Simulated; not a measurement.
# Na started in the widest void in rocksalt LiF, 65 atoms, charge 0

All numbers come from an electronic-structure code (PAW, plane waves, no spin–orbit coupling) at the single k point (¼, ¼, ¼) without its symmetry partners. The atoms were relaxed with PBEsol in a fixed cell; other functionals are single points on those atoms unless said otherwise. The valence top and gap of the host come from its small cell on a dense mesh, with the band extrema sought between the mesh points, lined up by the mean potential, PBEsol gap 9.05 eV, HSE06 gap 11.54 eV.

Cell: a = 8.015 Å, b = 8.015 Å, c = 8.015 Å, α = 90.00°, β = 90.00°, γ = 90.00°.

Nearest atoms after relaxation, from the placed atom (for vacancies from the middle of the vacant sites): F at 2.06 Å, F at 2.06 Å, F at 2.07 Å, F at 2.07 Å, Li at 2.29 Å, Li at 2.30 Å, Li at 2.30 Å, Li at 2.30 Å.

Chemical potentials μ are those of reference phases of the elements at zero temperature by the same functional (the usual solids, diamond for C, grey Sn, and the molecules H2, N2, O2, F2, Cl2, Br2 and S8).

```tsv
functional	E(defect) − E(host) − Σ nμ + q·E_VBM (eV)	monopole (eV)	alignment (eV)	formation energy at E_F = VBM (eV)	moment (μB)	wall time, shared host
PBEsol	6.69	0.00	0.00	6.69	1.0	11 s on NVIDIA GB300 (relaxation)
```

Task: Estimate the formation energy and moment that HSE06 gives on these atoms.

Result: 7.19 eV at E_F = VBM, moment 1.0 μB.

HSE06 one-electron levels near the gap (the ten most localised at most), from the host's valence top:

```tsv
level (eV)	spin	filling	atoms sharing it	element of the atom with most weight
10.16	up	1.00	15.6	Na
11.35	down	0.00	22.0	spread
```

All elements are taken at their own reference at once; growth conditions shift these energies, within the limits that competing phases set.

One k point and a cell of this size can leave errors of several tenths of an eV in such numbers.
